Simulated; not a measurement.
# YbPb (CuAu type): zero-pressure volume and bulk modulus with PBEsol + D3(BJ)

An exercise on one series of results from a longer session: the logs are not shown, and one member is left open.

Program: an electronic-structure code. Level of theory: DFT PBEsol + D3(BJ), scalar-relativistic, plane waves, PAW. These are calculated values, not measurements.

1 further run of the same task is left out (set aside as unsound or not needed).

### The structure to begin with

The structure is tetragonal, space group P4/mmm (No. 123). The conventional cell has a = 3.548 Å, b = 3.548 Å, c = 4.563 Å, α = 90.00°, β = 90.00°, γ = 90.00°. Yb (site symmetry 4/mmm) has 8 Pb at 3.39 Å and 4 Yb at 3.55 Å as nearest neighbours. Pb (site symmetry 4/mmm) has 8 Yb at 3.39 Å and 4 Pb at 3.55 Å as nearest neighbours.

As a file:

```cif
data_structure
_symmetry_space_group_name_H-M 'P 1'
_symmetry_Int_Tables_number 1
_cell_length_a 3.5479
_cell_length_b 3.5479
_cell_length_c 4.5633
_cell_angle_alpha 90.000
_cell_angle_beta 90.000
_cell_angle_gamma 90.000
_cell_volume 57.44
loop_
_atom_site_label
_atom_site_type_symbol
_atom_site_fract_x
_atom_site_fract_y
_atom_site_fract_z
_atom_site_occupancy
Yb1 Yb 0.00000 0.00000 0.00000 1
Pb1 Pb 0.50000 0.50000 0.50000 1
```

An earlier run on this cell at PBE gave 0.77 GPa at 28.721 Å³/atom (8×8×6 mesh), a metal on this mesh.

The first run:

File input.yaml:

```yaml
crystal:
  lattice:
    - [3.5479387228, 0.0, 0.0]
    - [0.0, 3.5479387228, 0.0]
    - [0.0, 0.0, 4.5632663618]
  atoms:
    - { symbol: Yb, position: [0.0, 0.0, 0.0] }
    - { symbol: Pb, position: [0.5, 0.5, 0.5] }
basis:
  ecutwfc: 420
  ecutrho_ratio: 4
kpoints:
  mp_grid: { grid: [8, 8, 6] }
hamiltonian:
  xc: pbesol
  dispersion: d3bj
scf:
  occupations: { method: gaussian, width: 0.05 }
output:
  forces: true
  stress: true
  eigenvalues: true
relax:
  f_tol: 0.02
  max_steps: 40
  cell: { stress_tol: 0.2, fix: [volume] }
```

On the command line:

```bash
dft run input.yaml --threads 4 --pin off --max-ram 6144MiB --backend cpu --events-out ev --progress --plain --runs-dir out
```

Among the steps run: At the given cell; Stepping to 27.831 Å³/atom; Stepping to 25.612 Å³/atom; Stepping to 25.652 Å³/atom; Volume × 0.98 of the new zero; Volume × 1.02 of the new zero; Volume × 0.96 of the new zero; Volume × 1.04 of the new zero.

One of the session's tables, all rows but one given; the rest of the session is left out.

```
volume (Å³/atom)  energy (meV/atom)  pressure (GPa)
          24.626               7.47            2.47
          25.139                  ?               ?
          25.652               0.00            0.00
          26.165               1.76           -1.04
          26.678               6.64           -1.96
```

Q: Estimate the row for volume (Å³/atom) = 25.139 from the others.

Worked estimate for «energy (meV/atom)». A straight line through the neighbours (24.626, 7.47) and (25.652, 0.00) gives 7.47 + (0.00 − 7.47) × (25.139 − 24.626) / (25.652 − 24.626) = 3.74; a parabola fitted to 3 rows on both sides gives 1.90.

The run gave: energy (meV/atom): 1.73; pressure (GPa): 1.16. In «energy (meV/atom)» the line misses by +2.01 and the parabola by +0.17.

volume (Å³/atom), energy (meV/atom) and a bar:
```
    24.63        7.5 ##############################
    25.14        1.7 #######
    25.65        0.0 
    26.17        1.8 #######
    26.68        6.6 ###########################
```

To keep in mind: Spin–orbit coupling is left out, though the cell holds Pb; in elements this heavy it can shift levels and gaps by tenths of an eV.

Time and hardware: 9 of the runs behind this (inputs of 2 atoms) took 1.8 to 3.8 s of wall time each (median 2.1 s), on 4 threads of Intel Xeon Platinum 8488C (Sapphire Rapids). Of these: PBE fixed-volume relaxation, 3.8 s. The hosts were shared, and the program was a development build.
